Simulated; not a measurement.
An ordered 4-atom cell of ScAlN2 on the rocksalt lattice (R-3m) (r2SCAN geometry), in the program:

```xyz
4
Lattice="1.5185 0.8767 4.9154 -1.5185 0.8767 4.9154 0.0000 -1.7534 4.9154" Properties=species:S:1:pos:R:3 pbc="T T T"
Sc    1.5185    0.8767    4.9154
Al    0.0000    0.0000    7.3731
N     0.0000    0.0000    3.5879
N     0.0000    0.0000   11.1583
```

G0W0@PBE with 147 empty bands, a screening cutoff of 140 eV and a 6×6×6 mesh (PAW, contour deformation) gives 1.909 eV over the mesh points, from a PBE gap of 0.756 eV; it sums over 159 bands with 141 plane waves in the screening and a wave cutoff of 420 eV. G0W0 here is at a finite number of bands, screening cutoff and k mesh, not at the basis limit. Values at 0 K without nuclear motion; spin polarisation is off, and the phase may be a hypothetical one.

**Question.** Another run gave a Kohn-Sham gap of 0.756 eV and a G0W0 gap of 2.018 eV, summing over 283 bands with 275 plane waves in the screening and a wave cutoff of 420 eV. What was changed?

**Answer.** Empty bands 271, screening cutoff 210 eV. The counts of bands and plane waves show that both rose or fell; the cutoff follows only within a few eV.

**Question.** Another run gave a Kohn-Sham gap of 1.175 eV and a G0W0 gap of 2.038 eV, summing over 159 bands with 141 plane waves in the screening and a wave cutoff of 500 eV. What was changed?

**Answer.** Starting point r2SCAN, with them a wave cutoff of 500 eV. The Kohn-Sham gap has moved while bands and screening basis stay; the higher wave cutoff is that of a meta-GGA.

**Question.** Estimate the gap with empty bands 63, screening cutoff 80 eV.

**Answer.** 1.756 eV (-0.153 eV), from a Kohn-Sham gap of 0.756 eV.

**Question.** Estimate the gap with starting point HSE06.

**Answer.** 2.278 eV (+0.369 eV), from a Kohn-Sham gap of 1.903 eV.

Run times: 5 timed runs behind this (inputs of 4 atoms) took 3.7 to 28 min of wall time each (median 12 min), on 2 threads of Intel Xeon at 2.5 GHz (Skylake/Cascade Lake). Launch command: `dft run input.yaml --threads 2 --pin off --max-ram 3686MiB --backend cpu --events-out ev --progress --plain --runs-dir out`. The hosts were shared with other jobs. The program was a development build.
